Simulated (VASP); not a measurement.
CrTe2:

```xyz
3
Lattice="3.8500 0.0000 0.0000 -1.9250 3.3342 0.0000 0.0000 0.0000 6.1300" Properties=species:S:1:pos:R:3 pbc="T T T"
Cr    0.0000    0.0000    0.0000
Te    0.0000    2.2228    1.5509
Te    1.9250    1.1114    4.5791
```

The cell was built by a generator and isn't the measured one.

* Program: VASP 6.6.1
* Task: relaxation of the atoms
* Functional: LDA
* Potentials or basis: VASP PAW LDA potentials, release 64 (Cr_pv, Te)
* Cutoff: 520 eV
* k mesh: 12 × 12 × 8
* Occupations: fermi-dirac, width 0.05 eV
* Spin: collinear spin, ferromagnetic start
* Starting moments: [3.0, 0.0, 0.0] μB

At the start: pressure -6.2 GPa; volume 26.23 Å³/atom.

**Question.** Where does the relaxation end?

**Answer.** Over 4 steps the energy falls by 12.3 meV/atom; space group P-3m1 (No. 164, to 0.05 Å); moment 2.41 μB per cell.

Step by step:
| step | energy change (eV) | largest force (eV/Å) | pressure (GPa) |
| --- | --- | --- | --- |
| 1 | 0.0000 | 0.5105 | -6.20 |
| 2 | -0.0209 | 0.3384 | -5.55 |
| 3 | -0.0368 | 0.0153 | -4.06 |
| 4 | -0.0368 | 0.0013 | -4.12 |

Final structure:
```cif
data_structure
_symmetry_space_group_name_H-M 'P 1'
_symmetry_Int_Tables_number 1
_cell_length_a 3.8500
_cell_length_b 3.8500
_cell_length_c 6.1300
_cell_angle_alpha 90.000
_cell_angle_beta 90.000
_cell_angle_gamma 120.000
_cell_volume 78.69
loop_
_atom_site_label
_atom_site_type_symbol
_atom_site_fract_x
_atom_site_fract_y
_atom_site_fract_z
_atom_site_occupancy
Cr1 Cr 0.00000 0.00000 0.00000 1
Te1 Te 0.33333 0.66667 0.24143 1
Te2 Te 0.66667 0.33333 0.75857 1
```

Caveat: a cell with one magnetic atom can't hold antiferromagnetic order, which such compounds often take.

Timing: the LDA relaxation behind this (3 atoms in its input) took 9.8 min on one MPI rank of Intel Xeon Platinum 8488C (Sapphire Rapids). The command was `mpirun -np 1 vasp_std > vasp.out`. The host was shared with other jobs.
